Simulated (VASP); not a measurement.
Crystal: CoO.

```xyz
2
Lattice="2.5705 0.0000 0.0000 0.0000 2.5705 0.0000 0.0000 0.0000 2.5705" Properties=species:S:1:pos:R:3 pbc="T T T"
Co    0.0000    0.0000    0.0000
O     1.2853    1.2853    1.2853
```

Measurements of this composition are mostly on another form, of space group No. 225.

Base run:

```yaml
Program: VASP 6.6.1
Functional: PBE
Potentials_or_basis: VASP PAW PBE potentials, release 64 (Co, O)
Cutoff: 520 eV
k_mesh: 7 × 7 × 7
Occupations: gaussian, width 0.05 eV
Spin: collinear spin, ferromagnetic start
Starting_moments: "[2.0, 0.0] μB"
Fixed_moment: 4 μB
Hubbard_terms: Co d U = 7 eV
```

Its results: pressure 65.3 GPa; net moment 4.00 μB per cell; site moments Co +3.14; O +0.69 μB.

Problem. The run is repeated on the same cell with these changes: fixed moment from 4 μB to none; further incar settings from ALGO = Fast; EDIFF = 1e-07; NBANDS = 18 to ALGO = Normal; EDIFF = 1e-07. What comes out?

Solution. Pressure 16.3 GPa; net moment 3.00 μB per cell; site moments Co +2.82; O +0.17 μB.

Caveats: a cell with one magnetic atom can't hold antiferromagnetic order, which such compounds often take; the moment is held away from its start (some runs); the pressure on the cell as given is tens of GPa (some runs); the total moment is fixed, so each spin has its own Fermi level (some runs).

Run times: of two timed runs behind this (PBE+U single point; inputs of 2 atoms), the shorter needed 15 s of wall time and the longer 33 s, on one MPI rank of AMD EPYC 7R43 (Zen 3). Launch command: `mpirun -np 1 vasp_std > vasp.out`. The hosts were shared with other jobs.
